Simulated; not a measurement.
Method: DFT PBE, scalar-relativistic, plane waves, PAW. Settings: cutoff 420 eV, Γ-centred meshes spaced at most about 0.3 Å⁻¹, and about 0.25 Å⁻¹ or finer for metals (2π included), Gaussian smearing. No spin polarisation.

Temperature and zero-point effects are left out.

Two relaxed structures of MgSi3N2:

A.

Space group R-3m:H (No. 166). a = 4.777 Å, b = 4.777 Å, c = 12.389 Å, α = 90.00°, β = 90.00°, γ = 120.00°
```
atom  site  symmetry       x       y       z
  Mg    3a       -3m  0.0000  0.0000  0.0000
  Si    3b       -3m  0.3333  0.6667  0.1667
  Si    6c        3m  0.0000  0.0000  0.2969
   N    6c        3m  0.6667  0.3333  0.1710
```

B.

Space group P6/mmm (No. 191). a = 5.479 Å, b = 5.479 Å, c = 2.817 Å, α = 90.00°, β = 90.00°, γ = 120.00°
| atom | site | symmetry | x | y | z |
| --- | --- | --- | --- | --- | --- |
| Mg | 1a | 6/mmm | 0.0000 | 0.0000 | 0.0000 |
| Si | 3g | mmm | 0.5000 | 0.0000 | 0.5000 |
| N | 2c | -6m2 | 0.3333 | 0.6667 | 0.0000 |

**Question.** Which form is favoured at zero pressure, and by what margin per atom?

**Answer.** B is lower, by 34 meV/atom. A has space group R-3m (No. 166), 13.6 Å³/atom and no gap on its mesh; B has space group P6/mmm (No. 191), 12.2 Å³/atom and no gap. The shortest distance is 1.67 Å (Si–N) in A and 2.12 Å (Si–N) in B. A holds Si–Si units of three or more atoms (shortest 2.52 Å); in B the shortest Si–Si distance is 2.74 Å, near bonding range too. The denser one is the lower, and pressure would at first widen the difference. Even the lower one lies +0.59 eV/atom against the reference forms of the elements (uncorrected), so neither is stable at this level. In A, Mg is surrounded by 2 N at 2.01 Å; around Si on a site of symmetry -3m lie 2 Si at 2.52 Å and 6 N at 2.76 Å; N is surrounded by 1 Si at 1.67 Å, 1 Mg at 2.01 Å, 3 Si at 2.76 Å and 3 N at 2.76 Å; 1 more site not described. In B, Mg has 2 Mg at 2.82 Å, 12 Si at 3.08 Å and 6 N at 3.16 Å; Si has 4 N at 2.12 Å, 6 Si at 2.74–2.82 Å and 4 Mg at 3.08 Å; N has 6 Si at 2.12 Å, 2 N at 2.82 Å, 3 N at 3.16 Å and 3 Mg at 3.16 Å. Both come from invented guesses. The lowest form computed isn't among them: it has space group Fmmm (No. 69), 18.0 Å³/atom and lies 0.41 eV/atom below the best shown.

Cells relaxed within their symmetry can be saddle points. Some candidate types were left out of the draw beforehand, so a known form may be missing.
